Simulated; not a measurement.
# Calculated with an electronic-structure code: LaP, settings compared

The input file (plane waves):

```yaml
crystal:
  lattice:
    - [0.0, 2.974398, 2.974398]
    - [2.974398, 0.0, 2.974398]
    - [2.974398, 2.974398, 0.0]
  atoms:
    - { symbol: La, position: [0.5, 0.5, 0.5] }
    - { symbol: P, position: [0.0, 0.0, 0.0] }
  symmetry: { tolerance: 0.0003 }
kpoints:
  mp_grid: { grid: [5, 5, 5], shift: [0, 0, 0] }
magnetization:
  spin_polarized: false
scf:
  occupations: { method: fermi_dirac }
hamiltonian:
  pseudopotentials: { kind: paw }
  xc: r2scan
basis:
  ecutwfc: 500
output:
  forces: true
  stress: true
  eigenvalues: true
  write_density: true
  write_potential: true
  elf: true
  volumetric_format: npy
```

The command:

```bash
dft run input.yaml --threads 1 --pin off --max-ram 2560MiB --backend cpu --events-out ev --progress --plain --runs-dir out
```

Origin of the cell: a known structure type with other elements, at an estimated volume, so it need not be a known compound.

The smearing width isn't typed, so it takes its default of 0.1 eV.

Output of this run (shortened):

```
Pseudopotentials: kind: paw
Pseudopotential: La, paw, valence charge 11, recommended cutoff 500 eV (meta_gga), La.paw
Pseudopotential: P, paw, valence charge 5, recommended cutoff 500 eV (meta_gga), P.paw
Functional definition: r2SCAN
  exchange = r2scan_x(k0 = k0, k1 = k1, a1 = a1)
  correlation = r2scan_c
Crystal: 2 atoms, lattice volume = 52.629 Å³
Basis set: ecut = 500 eV, 1363 PW (Γ), exchange–correlation on 128×128×128 points (64 copies of the dense FFT grid, shifted against one another)
Bands: 12, of which v1, the nominal top of the filled ones, is band 8 counted from 1 (7 counted from 0)
Symmetry: 48 space group operations
Space group: Fm-3m (ITA 225), of the structure as read, at distance tolerance 1.1e-3 Å
[… 7 lines left out …]
Initial density: superposition of atomic densities (neutral atoms: chi_scale 0, normalization atom), corrected by the library's trained network
Functional: x = r2scan, c = r2scan; τ floored in thin density (d = 2e-4 eV/Å³)
SCF iter   1: F=—  HF=-7027.379689 eV  Δρ=7.88e-3  dr2=5.86e-2  dr2_τ=9.29e-3
SCF iter   2: F=—  HF=-7027.425124 eV  Δρ=4.44e-3  dr2=1.90e-2  dr2_τ=3.54e-4
SCF iter   3: F=—  HF=-7027.421127 eV  Δρ=8.48e-4  dr2=3.58e-4  dr2_τ=4.71e-5
SCF iter   4: F=—  HF=-7027.421197 eV  Δρ=3.32e-4  dr2=8.79e-5  dr2_τ=2.60e-6
SCF iter   5: F=—  HF=-7027.421207 eV  Δρ=1.07e-4  dr2=7.25e-6  dr2_τ=8.16e-8
SCF iter   6: F=—  HF=-7027.421209 eV  Δρ=2.75e-5  dr2=7.41e-7  dr2_τ=1.14e-8
SCF iter   7: F=-7027.421209 eV  HF=-7027.421209 eV  Δρ=4.33e-6  dr2=1.82e-8  dr2_τ=1.21e-10
SCF 1 converged in 7 iterations: F = -7027.421209 eV  dr2 = 1.82e-8
SCF converged after 7 iterations
Free energy (F): -7027.421209 eV
Harris-Foulkes:  -7027.421209 eV  (|F-HF|=1.16e-10)
Internal energy: -7027.404614 eV  (E = F + TS)
E sigma→0 (E₀):  -7027.412911 eV
Entropy (-TS):   -0.016595 eV (-8.297 meV/atom)
Fermi energy:    9.512114 eV
--- Per-component energies (eV) ---
  E_band       = -37.039519
  E_kinetic    = 263.532483
  E_local      = -374.430034  (includes V_loc(G=0)·N_el)
  E_nonlocal   = 128.044509
  E_hartree    = 116.509479
  E_xc         = -191.987717
  E_vxc        = -226.937585  (∫ρ·V_xc dr)
  E_paw        = -6013.809718  (= ΣΔE_a)
  E_vpaw       = -71.109228  (= ΣTr[D̂ρ^β])
  E_aug_tail   = 0.000001  (compensation charges beyond the density's cutoff)
  E_vtau       = 10.842442  (kinetic-family band-sum trace: ∫τ·v_τ [+ j·A + Jᵃ·Aᵃ] dr)
  E_ewald      = -955.241288
  E_core_change = -0.022330  (= ΣΔE_core)
  E_smearing   = -0.016595  (= −TS)
  Σ components = -7027.421209   (vs F -7027.421209, Δ=0.00e0)
--- Forces (eV/Å), atoms counted from 1 ---
  atom   1  La     0.000000    -0.000000     0.000000
  atom   2  P     -0.000000     0.000000     0.000000
  max |Σ_I F_I| component: 0.0 eV/Å
--- Stress (GPa, compression-positive) ---
        5.318178       0.000000      -0.000000
       -0.000000       5.318178       0.000000
        0.000000      -0.000000       5.318178
  P = ⅓ Tr σ = 5.3182 GPa (53.182 kbar)
```

The same input was run again with these changes:

1. `hamiltonian.xc` r2scan → rpbe; `kpoints.mp_grid.grid` [5, 5, 5] → [2, 2, 2]
2. `magnetization` { spin_polarized: false } → { spin_polarized: true } (starts: random); typed moments: La1 2, P2 0.5
3. `basis.ecutrho_ratio` default → 12
4. `scf.occupations` { method: fermi_dirac } → { method: fixed }; `scf.max_iter` default → 75

| run | end | SCF iterations | P (GPa) | max force component (eV/Å) | moment (μB) | ΔE(σ→0) (meV/atom) |
| --- | --- | --- | --- | --- | --- | --- |
| base | converged | 7 | 5.32 | 0.000 | – | 0 |
| 1 | converged | 6 | 5.29 | 0.000 | – | – |
| 2 | converged | 14 | 5.32 | 0.000 | 0.00 | 0.00 |
| 3 | converged | 7 | 5.32 | 0.000 | – | 0.00 |
| 4 | converged | 6 | 5.65 | 0.000 | – | 0.54 |

Energies are compared only where functional, datasets, charge and starting cell are the same.

Not properties of the system: run 1 (too coarse or loose: `kpoints.mp_grid.grid` = [2, 2, 2]), run 4 (fixed occupations whatever the gap).

Caveats of the base run: no spin-orbit coupling, though heavy elements are present; the k mesh is coarse if the cell is a metal.

Run 1: forces of this functional can be a tenth off on datasets made under PBE.
Run 2: a starting moment was lost; typed moments were cut to what the open shells hold.

The base run ran for 1.5 s on 1 thread of Intel(R) Xeon(R) 6975P-C (Granite Rapids), on a shared host, peak memory 0.49 GiB, from the program's own first density.
